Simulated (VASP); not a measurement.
# RbCl in VASP 6.6.1, single-point calculation

INCAR

```
LASPH = .TRUE.
ENCUT = 520
NELM = 120
NSW = 0
PREC = Accurate
NBANDS = 15
LCHARG = .FALSE.
SIGMA = 0.1
LREAL = .FALSE.
GGA = PE
LWAVE = .FALSE.
IBRION = -1
ISMEAR = 1
EDIFF = 1E-7
ISIF = 2
```

KPOINTS

```
KPOINTS created by Atomic Simulation Environment
0
Gamma
4 4 4
0 0 0
```

POSCAR

```
Rb Cl
 1.0000000000000000
     0.0000000000000000    3.3719290749000002    3.2911695633000000
     3.3719290749000002    0.0000000000000000    3.2911695633000000
     3.3719290749000002    3.3719290749000002    0.0000000000000000
 Rb  Cl
   1   1
Cartesian
  0.0000000000000000  0.0000000000000000  0.0000000000000000
  3.3719290748999997  3.3719290748999997  3.2911695633000000
```

The recommended PBE PAW datasets give the neutral cell 16 valence electrons.

Command

```
mpirun -np 1 vasp_std
```

OSZICAR

```
N       E                     dE             d eps       ncg     rms          rms(c)
DAV:   1     0.808340119229E+02    0.80834E+02   -0.67861E+03   390   0.914E+02
DAV:   2    -0.131709378513E+01   -0.82151E+02   -0.77015E+02   549   0.173E+02
DAV:   3    -0.688808238166E+01   -0.55710E+01   -0.55549E+01   523   0.448E+01
DAV:   4    -0.704913200172E+01   -0.16105E+00   -0.16101E+00   620   0.741E+00
DAV:   5    -0.705010925607E+01   -0.97725E-03   -0.97724E-03   537   0.588E-01    0.300E+00
DAV:   6    -0.667988816908E+01    0.37022E+00   -0.52040E-01   523   0.343E+00    0.227E+00
DAV:   7    -0.665564379989E+01    0.24244E-01   -0.13595E-01   509   0.185E+00    0.139E+00
DAV:   8    -0.667009898621E+01   -0.14455E-01   -0.17965E-02   490   0.829E-01    0.194E-01
DAV:   9    -0.667112077112E+01   -0.10218E-02   -0.19610E-03   530   0.223E-01    0.108E-01
DAV:  10    -0.667181521679E+01   -0.69445E-03   -0.61903E-04   404   0.155E-01    0.192E-02
DAV:  11    -0.667182978159E+01   -0.14565E-04   -0.35475E-05   495   0.351E-02    0.115E-02
DAV:  12    -0.667183738379E+01   -0.76022E-05   -0.16229E-05   425   0.239E-02    0.381E-03
DAV:  13    -0.667183741445E+01   -0.30659E-07   -0.25018E-07   522   0.334E-03
   1 F= -.66718374E+01 E0= -.66733130E+01  d E =0.442673E-02
```

From OUTCAR

```
k-points           NKPTS =     13   k-points in BZ     NKDIM =     13   number of bands    NBANDS=     15

   NELECT =      16.0000    total number of electrons

   dimension x,y,z NGX =    36 NGY =   36 NGZ =   36
   dimension x,y,z NGXF=    72 NGYF=   72 NGZF=   72

  energy-cutoff  :      520.00
  volume of cell :       74.84
      direct lattice vectors                 reciprocal lattice vectors
     0.000000000  3.371929075  3.291169563    -0.148283071  0.148283071  0.151921677
     3.371929075  0.000000000  3.291169563     0.148283071 -0.148283071  0.151921677
     3.371929075  3.371929075  0.000000000     0.148283071  0.148283071 -0.151921677

 k-points in reciprocal lattice and weights: KPOINTS created by Atomic Simulation Env
   0.00000000  0.00000000  0.00000000       0.016
   0.25000000  0.00000000  0.00000000       0.125
   0.50000000  0.00000000  0.00000000       0.062
   0.25000000  0.25000000  0.00000000       0.031
   0.50000000  0.25000000  0.00000000       0.125
  -0.25000000  0.25000000  0.00000000       0.062
   0.50000000  0.50000000  0.00000000       0.016
   0.25000000  0.00000000  0.25000000       0.062
   ...

 E-fermi :  -2.0247

 k-point     1 :       0.0000    0.0000    0.0000
  band No.  band energies     occupation
      1     -26.0935      2.00000
      2     -14.0126      2.00000
      3     -10.1438      2.00000
      4     -10.1428      2.00000
      5     -10.1428      2.00000
      6      -2.0619      1.58381
      7      -2.0619      1.58381
      8      -2.0417      1.28284
      9       2.7888      0.00000
     10       5.8568      0.00000
     11       5.8568      0.00000
     12       5.9987      0.00000
     13       6.7886      0.00000
     14       6.9255      0.00000
     15       9.8984      0.00000

 k-point     2 :       0.2500    0.0000    0.0000
  band No.  band energies     occupation
      1     -26.0873      2.00000
      2     -14.0373      2.00000
      3     -10.1515      2.00000
      4     -10.1488      2.00000
      5     -10.1312      2.00000
      6      -2.4953      2.00000
      7      -2.2106      2.02457
      8      -2.2097      2.02518
      9       3.9942      0.00000
     10       5.6579      0.00000
     11       6.5877      0.00000
     12       6.6604      0.00000
     13       7.5761      0.00000
     14       7.7476      0.00000
     15      11.2938      0.00000

 k-point     3 :       0.5000    0.0000    0.0000
  band No.  band energies     occupation
      1     -26.0812      2.00000
      2     -14.0617      2.00000
      3     -10.1601      2.00000
      4     -10.1546      2.00000
      5     -10.1192      2.00000
      6      -2.8487      2.00000
      7      -2.3599      2.00002
      8      -2.3497      2.00004
      9       5.5269      0.00000
     10       5.7350      0.00000
     11       7.8871      0.00000
     12       7.9506      0.00000
     13       9.0484      0.00000
     14       9.2205      0.00000
     15       9.5362      0.00000

 ...

  Total       -0.0689929     -0.0689929      0.2482701      0.0000000      0.0000000      0.0000000
  in kB       -1.4769920     -1.4769920      5.3149341      0.0000000      0.0000000      0.0000000
  external PRESSURE =       0.7869834 kB  Pullay stress =       0.0000000 kB

 POSITION                                       TOTAL-FORCE (eV/Angst)
 -----------------------------------------------------------------------------------
      0.00000      0.00000      0.00000        -0.000000     -0.000000      0.000000
      3.37193      3.37193      3.29117         0.000000      0.000000      0.000000
 -----------------------------------------------------------------------------------
    total drift:                                0.000000      0.000000      0.000000

  FREE ENERGIE OF THE ION-ELECTRON SYSTEM (eV)
  ---------------------------------------------------
  free  energy   TOTEN  =        -6.6718374144 eV

  energy  without entropy=       -6.6762641418  energy(sigma->0) =       -6.67331299
```

It converged. Results: gap between bands v and c on the k mesh 4.83 eV; least direct gap on the k mesh 4.83 eV; pressure 0.1 GPa. Band v is the last that the valence electrons fill when counted band by band, and c is the next.

On sound settings PBE gives a gap of 4.83 eV on its mesh and a pressure of 0.1 GPa for the intended cell.

The run took about 12 s on one core of a shared host (Intel Xeon Platinum 8488C) and held 0.2 GiB at most.
